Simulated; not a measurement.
Theory: DFT PBE, scalar-relativistic, plane waves, PAW. All cells share a 420 eV cutoff and Γ-centred k meshes spaced at most about 0.3 Å⁻¹ (about 0.25 or finer for metals, 2π included). No spin polarisation in the final relaxations.

Temperature and zero-point effects are left out. All come from trial cells, and lower structures may exist.

Problem. Order these relaxed structures of MgZnTe2 by energy, lowest first, with the energy over the lowest of them.
A.

```xyz
4
Lattice="4.4757 0.0000 0.0000 0.0000 4.4757 0.0000 0.0000 0.0000 6.3858" Properties=species:S:1:pos:R:3 pbc="T T T"
Mg    0.0000    0.0000    3.1929
Zn    2.2379    2.2379    0.0000
Te    2.2379    0.0000    1.5070
Te    0.0000    2.2379    4.8788
```

B.

```xyz
4
Lattice="2.0731 1.1969 6.8426 -2.0731 1.1969 6.8426 0.0000 -2.3938 6.8426" Properties=species:S:1:pos:R:3 pbc="T T T"
Mg    0.0000    0.0000    0.0000
Zn    0.0000    0.0000   10.2639
Te    0.0000    0.0000   15.4648
Te    0.0000    0.0000    5.0630
```

Solution. A (0 meV/atom), B (201 meV/atom). Forms: A Mg and Zn ordered on zinc blende sites, P-4m2; B Mg and Zn ordered on rock salt sites, R-3m. Counting Te atoms around Mg and Zn (those within 1.25 times the shortest such distance or 1.15 times the sum of covalent radii): A has Mg 4, Zn 4; B has Mg 6, Zn 6.

These runs have no spin–orbit coupling, which can matter for Te. Cells relaxed within their symmetry can be saddle points. Some structure types and database cells were kept out of the candidates from the start, so a known form may be missing.

Time and hardware: of two of the runs behind this (PBE cell relaxation; inputs of 4 atoms), the shorter took 19 s of wall time and the longer 51 s, on one thread of AMD EPYC 9R45 (Zen 5). Launch command: `dft run input.yaml --threads 1 --pin off --max-ram 2560MiB --backend cpu --events-out ev --progress --plain --runs-dir out`. The hosts were shared, so the times are rough. The program was a development build.
